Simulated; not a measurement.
**Li2S, a known structure type with other elements, at an estimated volume**

```
CELL_PARAMETERS angstrom
0.00000 2.86795 2.86795
2.86795 0.00000 2.86795
2.86795 2.86795 0.00000
ATOMIC_POSITIONS crystal
Li 0.25000 0.25000 0.25000
Li 0.75000 0.75000 0.75000
S 0.00000 0.00000 0.00000
```

Level: PBE, no spin polarisation; 420 eV; 8×8×8 Γ-centred mesh; fermi-dirac occupations (width 0.1 eV); the program, fixed geometry.

Question: What does the stress say?

Answer: The pressure is -0.6 GPa (compression positive), so with the atoms held at these fractions the cell would first shrink.

Question: Which element gives electrons and which takes them?

Answer: Bader charges in e: Li +0.86, S -1.73. In the mean Li gives up most and S takes most.

Question: Is there a gap, and of what kind?

Answer: The gap is 3.40 eV, indirect (the least direct gap found is 4.17 eV).

Question: What is the formation energy?

Answer: -1.36 eV an atom against the elements' usual phases (free molecules for gases, crystals otherwise, with no correction for O₂ or N₂), so it is bound against them; other compounds may still compete. Relaxing would lower it.

Question: Describe some of the short contacts.

Answer: Li–S at 2.48 Å: least valence density 0.12 e/Å³ and ELF 0.04 there, a closed-shell (ionic or weak) contact. Li–Li at 2.87 Å: least valence density 0.06 e/Å³ and ELF 0.03 there, a closed-shell (ionic or weak) contact. Both are smooth PAW fields, read partly inside the augmentation spheres.

Origin: a known structure type with other elements, at an estimated volume, so it need not be a known compound.

The run behind this (3 atoms in its input) took 16 s (wall time) on one thread (processor not recorded). The program was a development build.
